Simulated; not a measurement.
Ordered cells of Zn(S,Se) on the zincblende lattice and the end members ZnS and ZnSe in the same lattice type (19.55 and 22.72 Å³ an atom), all relaxed with r2SCAN; x is the share of Se. All cells are spin-unpolarised, without nuclear motion, and some may be hypothetical.

Zn₂SeS (R3m, 4 atoms):
Space group R3m:H (No. 160). a = 3.908 Å, b = 3.908 Å, c = 19.162 Å, α = 90.00°, β = 90.00°, γ = 120.00°
```
atom  site  symmetry       x       y       z
   S    3a        3m  0.0000  0.0000  0.0004
  Se    3a        3m  0.3333  0.6667  0.1661
  Zn    3a        3m  0.3333  0.6667  0.0381
  Zn    3a        3m  0.6667  0.3333  0.2121
```

Zn₂SeS (P-4m2, 4 atoms):
Space group P-4m2 (No. 115). a = 3.909 Å, b = 3.909 Å, c = 5.523 Å, α = 90.00°, β = 90.00°, γ = 90.00°
```json
{"atom": "S", "site": "1a", "symmetry": "-4m2", "x": "0.0000", "y": "0.0000", "z": "0.0000"}
{"atom": "Zn", "site": "2g", "symmetry": "2mm.", "x": "0.0000", "y": "0.5000", "z": "0.7629"}
{"atom": "Se", "site": "1c", "symmetry": "-4m2", "x": "0.5000", "y": "0.5000", "z": "0.5000"}
```

Q: How far does each cell lie from the end members in energy and in volume?

A:

| cell | x | energy above the end members (meV/atom) | volume against the straight line (%) |
| --- | --- | --- | --- |
| Zn₂SeS (R3m, 4 atoms) | 0.500 | +13 | -0.1 |
| Zn₂SeS (P-4m2, 4 atoms) | 0.500 | +10 | -0.2 |

The energies are static r2SCAN values for these orderings, counted from the weighted end members.

Cost: 17 timed runs behind this (inputs of 2 to 4 atoms) took 1.1 to 34 s of wall time each (median 10 s), on 2 to 4 threads of Arm Neoverse V1 or Intel Xeon 6975P-C (Granite Rapids), where recorded. Among them: r2SCAN single point (4 runs), 1.7 to 17 s each; r2SCAN relaxation (4 runs), 4.8 to 34 s each. This isn't a like-for-like benchmark. Some hosts were shared, and the program was a development build.
